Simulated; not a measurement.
**Polymorphs of TaH**

The calculation used DFT PBE, scalar-relativistic, plane waves, PAW. Settings: cutoff 420 eV, Γ-centred meshes spaced at most about 0.3 Å⁻¹, and about 0.25 Å⁻¹ or finer for metals (2π included), Gaussian smearing. No spin polarisation.

Formation energies are uncorrected and refer to the elements' standard structures at the same level (H₂ as a molecule).

All energies are static (0 K, no zero-point motion). Only the structures computed here compete, so a lower one can exist. For metals, differences of a few meV/atom aren't resolved. Spin–orbit coupling, which can matter for Ta, is left out. With hydrogen, zero-point motion can shift formation energies by some tens of meV/atom.

Invented guesses were relaxed alike, and ends that match in structure were merged. ΔE counts from the first row. Coordination counts H atoms around Ta (those within 1.25 times the shortest such distance or 1.15 times the sum of covalent radii, 1.27 where that leaves under three; a plus sign parts nearer from farther groups). The ends were matched against large subsets of the Crystallography Open Database and the Materials Project, so a missing match doesn't prove that a structure is unreported.

```tsv
#	reached from	type and space group	atoms	Å³/atom	coordination	ΔE (meV/atom)	gap on mesh (eV)	in databases	checks
1	a relaxed cell, shaken at random and relaxed again	Cccm (No. 66)	4	10.3	Ta 4	0	0.00	no match	-
2	a cell proposed by chemical analogy	I-4m2 (No. 119)	2	10.4	Ta 4	7	0.00	no match	-
3	litharge type (P4/nmm)	litharge, P4/nmm (No. 129)	4	10.4	Ta 4	14	0.00	no match	-
4	HoNi type (Pnma)	Pnma (No. 62)	8	10.3	Ta 4	28	0.00	no match	-
5	a relaxed cell, shaken at random and relaxed again	Aem2 (No. 39)	4	10.3	Ta 4	30	0.00	no match	no imaginary mode at Γ (other wave vectors untested)
6	a cell proposed by chemical analogy	anti-nickel arsenide, P6_3/mmc (No. 194)	4	10.1	Ta 6	100	0.00	no match	-
7	NaI type (Fm-3m)	rock salt, Fm-3m (No. 225)	2	10.1	Ta 6	118	0.00	no match	-
8	random cell	zinc blende, F-43m (No. 216)	2	10.8	Ta 4	131	0.00	no match	-
9	BN type (P-6m2)	P-6m2 (No. 187)	4	11.2	Ta 3	339	0.00	no match	-
10	random cell	P4/mmm (No. 123)	2	11.5	Ta 4	463	0.00	no match	-
11	random cell	P4/mbm (No. 127)	8	11.3	Ta 2+4	644	0.00	no match	-
12	caesium chloride type (Pm-3m)	caesium chloride, Pm-3m (No. 221)	2	10.7	Ta 8	787	0.00	no match	-
13	random cell	P6/mmm (No. 191)	2	13.1	Ta 2	873	0.00	no match	-
```

The lowest: Space group Cccm (No. 66), orthorhombic, a = 3.508 Å, b = 4.835 Å, c = 4.881 Å. Around Ta lie 4 H at 1.93 Å and 8 Ta at 2.99–3.01 Å; around H lie 4 Ta at 1.93 Å. Its energy over the elements is −0.17 eV/atom. Whether it is stable depends on the other phases of the system, which aren't compared here. An observed structure of this formula, if there is one, may be missing.

```cif
data_structure
_symmetry_space_group_name_H-M 'Cccm'
_symmetry_Int_Tables_number 66
_cell_length_a 3.5079
_cell_length_b 4.8349
_cell_length_c 4.8809
_cell_angle_alpha 90.000
_cell_angle_beta 90.000
_cell_angle_gamma 90.000
_cell_volume 82.78
loop_
_atom_site_label
_atom_site_type_symbol
_atom_site_symmetry_multiplicity
_atom_site_Wyckoff_symbol
_atom_site_fract_x
_atom_site_fract_y
_atom_site_fract_z
_atom_site_occupancy
Ta1 Ta 4 f 0.25000 0.75000 0.00000 1
H1 H 4 a 0.00000 0.00000 0.75000 1
```

The second: Space group I-4m2 (No. 119), tetragonal, a = 3.439 Å, c = 3.508 Å. Ta is surrounded by 4 H at 1.93 Å and 8 Ta at 3.00 Å; H is surrounded by 4 Ta at 1.93 Å. Counting H atoms around Ta, the first and the second both have Ta 4. Shaken at random and relaxed again, row 9 falls into row 5, 0.31 eV/atom lower, so it is a saddle point or a shallow minimum. Cells without such a test can be saddle points.

```cif
data_structure
_symmetry_space_group_name_H-M 'I-4m2'
_symmetry_Int_Tables_number 119
_cell_length_a 3.4388
_cell_length_b 3.4388
_cell_length_c 3.5083
_cell_angle_alpha 90.000
_cell_angle_beta 90.000
_cell_angle_gamma 90.000
_cell_volume 41.49
loop_
_atom_site_label
_atom_site_type_symbol
_atom_site_symmetry_multiplicity
_atom_site_Wyckoff_symbol
_atom_site_fract_x
_atom_site_fract_y
_atom_site_fract_z
_atom_site_occupancy
Ta1 Ta 2 a 0.00000 0.00000 0.00000 1
H1 H 2 d 0.50000 0.00000 0.25000 1
```

Some structure types and database cells were kept out of the candidates from the start, so a known form may be missing.
